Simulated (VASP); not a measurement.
# Hf: convergence, energy along a vibration (SMASS = -2)

Hf, Fm-3m (no. 225), atoms displaced along the mode, 2 atoms in the cell. PBE, energy along a line of displacements; PAW potentials Hf_pv (PBE set). VASP 6.6.1.

Wanted: harmonic frequency within 1 %.

Space group without the displacement: Fm-3m (no. 225); Mode: longitudinal mode at X.

POSCAR:
```
Hf
1.0
    2.2200000000      2.2200000000      0.0000000000
   -2.2200000000      2.2200000000      0.0000000000
    0.0000000000      0.0000000000      4.4400000000
Hf
2
Direct
    0.0000000000      0.0000000000     -0.0090090090
    0.5000000000      0.5000000000      0.5090090090

    0.0000000000   0.0000000000   0.0100000000
    0.0000000000   0.0000000000  -0.0100000000
```

The series start from k mesh: 6 × 6 × 5; Cutoff (eV): 290; Step along the mode (Å): 0.02; Extrapolation between steps (IWAVPR): 11. Each series keeps the choices made before it, and each single choice may use up half of a tolerance.

## k mesh

| k mesh | Harmonic frequency (THz) |
|---|---|
| 3 × 3 × 2 | 5.57 |
| 4 × 4 × 3 | 4.672 |
| 5 × 5 × 4 | 4.597 |
| 6 × 6 × 5 | 4.017 |
| 8 × 8 × 6 | 3.702 |
| 10 × 10 × 7 | 3.831 |
| 12 × 12 × 9 (reference) | 3.805 |

Chosen: 12 × 12 × 9; the next looser run is off by more than half of the tolerance, so convergence isn't shown beyond this value.

## Cutoff (eV)

| Cutoff (eV) | Harmonic frequency (THz) |
|---|---|
| 160 | 3.365 |
| 190 | 3.889 |
| 220 | 3.844 |
| 260 | 3.808 |
| 290 | 3.805 |
| 330 (reference) | 3.805 |

Chosen: 260, the loosest value from which every tighter one stays within half of the tolerance.

## Extrapolation between steps (IWAVPR)

| Extrapolation between steps (IWAVPR) | Harmonic frequency (THz) |
|---|---|
| 11 | 3.808 |
| 12 | crashed |
| 0 | 3.808 |

Chosen: 11.

## All choices together

| Input | Harmonic frequency (THz) |
|---|---|
| defaults on a coarse mesh (naive) | 4.74 |
| chosen settings | 3.808 |
| reference settings throughout | 3.807 |

The chosen settings stay within the tolerance of the reference run, but the reference itself isn't shown to be converged in: k mesh.

## The input

INCAR:
```
  ALGO = Normal
  EDIFF = 1E-7
  ENCUT = 260
  GGA = PE
  IBRION = 0
  ISMEAR = 1
  ISYM = 0
  IWAVPR = 11
  KPAR = 2
  LASPH = T
  LCHARG = F
  LREAL = F
  LWAVE = F
  NELMIN = 4
  NSW = 9
  POTIM = 1
  PREC = Accurate
  SIGMA = 0.15
  SMASS = -2
```

KPOINTS:
```
Automatic mesh
0
Gamma
  12 12 9
  0 0 0
```

Commands:
```
cat potpaw_PBE.64/Hf_pv/POTCAR > POTCAR
mpirun -np 2 vasp_std > vasp.out
```

The chosen input took VASP 6.6.1 274 s on 2 cores (AMD EPYC 7R43 (Zen 3)), a shared host.
